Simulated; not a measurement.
The calculation used DFT PBE, scalar-relativistic, plane waves, PAW. Settings: cutoff 420 eV, Γ-centred meshes spaced at most about 0.3 Å⁻¹, and about 0.25 Å⁻¹ or finer for metals (2π included), Gaussian smearing. No spin polarisation.

Each guess is relaxed in cell and atoms at zero pressure, on a coarse mesh first where it starts far from rest and then on a converged one. The steps can't lower the symmetry of the start, but it can rise. Energies are static (0 K, no zero-point motion).

Two unrelaxed guesses for Sn4As:

A.

```
CELL_PARAMETERS angstrom
5.36347 0.00000 0.00000
0.00000 5.36347 0.00000
0.00000 0.00000 5.36347
ATOMIC_POSITIONS crystal
Sn 0.50000 0.00000 0.00000
Sn 0.00000 0.50000 0.00000
Sn 0.00000 0.00000 0.50000
Sn 0.50000 0.50000 0.50000
As 0.00000 0.00000 0.00000
```

B.

```
CELL_PARAMETERS angstrom
4.45132 0.00000 0.00000
0.00000 4.45132 0.00000
0.00000 0.00000 6.84335
ATOMIC_POSITIONS crystal
Sn 0.00000 0.50000 0.34341
Sn 0.50000 0.00000 0.65659
Sn 0.00000 0.50000 0.65659
Sn 0.50000 0.00000 0.34341
As 0.00000 0.00000 0.50000
```

Question: Do they relax into the same structure? If not, which is lower?

Answer: No. B ends lower, by 285 meV/atom. A: Pm-3m at 30.9 Å³/atom → Pm-3m at 32.2 Å³/atom; B: P4/mmm at 27.1 Å³/atom → P4/mmm at 29.2 Å³/atom. Counting Sn atoms around As (those within 1.25 times the shortest such distance or 1.15 times the sum of covalent radii; the shortest distance is added where it is long for a bond), the end of A has As 6 and the end of B has As 8 from 3.1 Å. End of A. Conventional cell: a = 5.440 Å. Sn on a site of symmetry 4/mmm has 2 As at 2.72 Å and 12 Sn at 3.85 Å; Sn on a site of symmetry m-3m has 12 Sn at 3.85 Å; As is surrounded by 6 Sn at 2.72 Å. End of B. Conventional cell: a = 4.467 Å, c = 7.312 Å. Sn has 2 As at 3.06 Å and 5 Sn at 3.13–3.16 Å; As is surrounded by 8 Sn at 3.06 Å.

Ends held by symmetry can be saddle points. Even the lowest of the cells shown lies +0.14 eV/atom against the elements. Some structure types and database cells were kept out of the candidates from the start, so a known form may be missing.
